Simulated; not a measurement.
## Is this Zr₂TiO₆ structure a true minimum?

The structure comes from a generated guess, relaxed at this level; another structure or a mixture of phases may lie lower.

Computed with DFT PBE, scalar-relativistic, plane waves, PAW. Cutoff 420 eV; k points 12×12×4 on the computed 9-atom cell (Γ-centred); Gaussian smearing, width 0.02 eV; no spin polarisation.

The cell below (9 atoms, space group P-3m1 (No. 164)) is relaxed within its symmetry.

```
CELL_PARAMETERS angstrom
3.57788 0.00000 0.00000
-1.78894 3.09854 0.00000
0.00000 0.00000 8.59510
ATOMIC_POSITIONS crystal
Zr 0.33333 0.66667 0.67632
Zr 0.66667 0.33333 0.32368
Ti 0.00000 0.00000 0.00000
O 0.33333 0.66667 0.92873
O 0.66667 0.33333 0.58833
O 0.00000 0.00000 0.23618
O 0.00000 0.00000 0.76382
O 0.33333 0.66667 0.41167
O 0.66667 0.33333 0.07127
```

For the test it was strained at random (σ = 1.5 % a component), the atoms were moved at random (σ = 0.15 Å), and all was relaxed again on a coarse 6×6×2 mesh (in the run’s order of axes) with 0.10 eV smearing, with no symmetry imposed.

Problem. Does it come back?

Solution. It doesn't return. The energy falls by 10 meV/atom on that mesh, the volume changes by 1.3 %, and the end has space group C2 (No. 5) at a loose tolerance. Relaxed again on a 10×10×4 mesh with 0.02 eV smearing, the new structure lies 10 meV/atom below the first (mesh in the axes of the run's cell; the cell below is made exact in the group named). Space group C2 (No. 5), monoclinic, a = 6.178 Å, b = 3.644 Å, c = 8.574 Å, β = 90.6°. Around Zr lie 8 O at 2.16–2.25 Å, 2 Ti at 3.34–3.46 Å, 9 Zr at 3.59–3.66 Å and 1 Ti at 3.67 Å; around Ti lie 2 O at 1.92 Å, 4 O at 2.05–2.15 Å, 2 O at 2.50 Å, 4 Zr at 3.34–3.46 Å, 6 Ti at 3.59–3.64 Å and 2 Zr at 3.67 Å; O on its first site is surrounded by 1 Ti at 1.92 Å, 1 Ti at 2.15 Å, 1 Zr at 2.16 Å, 6 O at 2.42–2.56 Å and 1 Ti at 2.50 Å; O on its second site is surrounded by 4 Zr at 2.19–2.25 Å and 6 O at 2.55–2.58 Å; 1 more site not described.

```cif
data_structure
_symmetry_space_group_name_H-M 'P 1'
_symmetry_Int_Tables_number 1
_cell_length_a 3.5864
_cell_length_b 3.5864
_cell_length_c 8.5744
_cell_angle_alpha 90.559
_cell_angle_beta 90.559
_cell_angle_gamma 61.060
_cell_volume 96.51
loop_
_atom_site_label
_atom_site_type_symbol
_atom_site_fract_x
_atom_site_fract_y
_atom_site_fract_z
_atom_site_occupancy
Zr1 Zr 0.65732 0.67674 0.67459 1
Zr2 Zr 0.32326 0.34268 0.32541 1
Ti1 Ti 0.07702 0.92298 0.00000 1
O1 O 0.65141 0.69025 0.92634 1
O2 O 0.32767 0.33664 0.58785 1
O3 O 0.99557 0.00109 0.23703 1
O4 O 0.99891 0.00443 0.76297 1
O5 O 0.66336 0.67233 0.41215 1
O6 O 0.30975 0.34859 0.07366 1
```

Wall times with 9 atoms in the input, where recorded: PBE single point, 4.1 s; PBE cell relaxation (3 runs), 75 s to 5.2 min each. They ran on one thread of Arm Neoverse V2. Launch command: `dft run input.yaml --threads 1 --pin off --max-ram 2560MiB --backend cpu --events-out ev --progress --plain --runs-dir out`. This isn't a like-for-like benchmark. The hosts were shared, so the times are rough. The program was a development build.
